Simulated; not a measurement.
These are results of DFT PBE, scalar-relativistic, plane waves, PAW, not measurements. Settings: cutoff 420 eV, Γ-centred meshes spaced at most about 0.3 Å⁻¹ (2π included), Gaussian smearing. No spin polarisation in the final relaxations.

All energies are static (0 K, no zero-point motion).

Two relaxed structures of MgZn₂S₃:

A.

```yaml
crystal:
  lattice:
    - [-1.82125, 1.82125, 7.71700]
    - [1.82125, -1.82125, 7.71700]
    - [1.82125, 1.82125, -7.71700]
  atoms:
    - { symbol: Mg, position: [0.00000, 0.00000, 0.00000] }
    - { symbol: Zn, position: [0.66807, 0.66807, 0.00000] }
    - { symbol: Zn, position: [0.33193, 0.33193, 0.00000] }
    - { symbol: S, position: [0.16930, 0.16930, 0.00000] }
    - { symbol: S, position: [0.83070, 0.83070, 0.00000] }
    - { symbol: S, position: [0.50000, 0.50000, 0.00000] }
```

B.

```yaml
crystal:
  lattice:
    - [3.64275, 0.00000, 0.00000]
    - [-1.82137, 3.15471, 0.00000]
    - [0.00000, 0.00000, 8.90275]
  atoms:
    - { symbol: Mg, position: [0.00000, 0.00000, 0.00000] }
    - { symbol: Zn, position: [0.33333, 0.66667, 0.66495] }
    - { symbol: Zn, position: [0.66667, 0.33333, 0.33505] }
    - { symbol: S, position: [0.66667, 0.33333, 0.82760] }
    - { symbol: S, position: [0.00000, 0.00000, 0.50000] }
    - { symbol: S, position: [0.33333, 0.66667, 0.17240] }
```

Question: Which placement of the atoms is lower in energy, and by how much?

Answer: A is lower, by 4 meV/atom. The two share one framework of sites and differ in which element sits where. A has Mg and Zn ordered on rock salt sites, space group I4/mmm (No. 139), 17.1 Å³/atom and a gap of 0.42 eV on its mesh; B has Mg and Zn ordered on rock salt sites, space group P-3m1 (No. 164), 17.1 Å³/atom and a gap of 0.62 eV. Counting S atoms around Mg and Zn (those within 1.25 times the shortest such distance or 1.15 times the sum of covalent radii), A and B both have Mg 6, Zn 6. In A, Mg is surrounded by 6 S at 2.58–2.61 Å; Zn is surrounded by 6 S at 2.51–2.59 Å; S on a site of symmetry 4mm is surrounded by 5 Zn at 2.51–2.58 Å and 1 Mg at 2.61 Å; 1 more site not described. In B, around Mg lie 6 S at 2.60 Å; Zn is surrounded by 6 S at 2.55–2.57 Å; S on a site of symmetry 3m is surrounded by 3 Zn at 2.55 Å and 3 Mg at 2.60 Å; 1 more site not described. Both come from invented guesses.

Kohn–Sham gaps at this level usually fall short of measured ones. Cells relaxed within their symmetry can be saddle points.

Run times: of two of the runs behind this (PBE cell relaxation; inputs of 6 atoms), the shorter took 40 s of wall time and the longer 2.8 min, on one thread of Intel Xeon at 2.7 GHz. Launch command: `dft run input.yaml --threads 1 --pin off --max-ram 2560MiB --backend cpu --events-out ev --progress --plain --runs-dir out`. The hosts were shared, so the times are rough. The program was a development build.
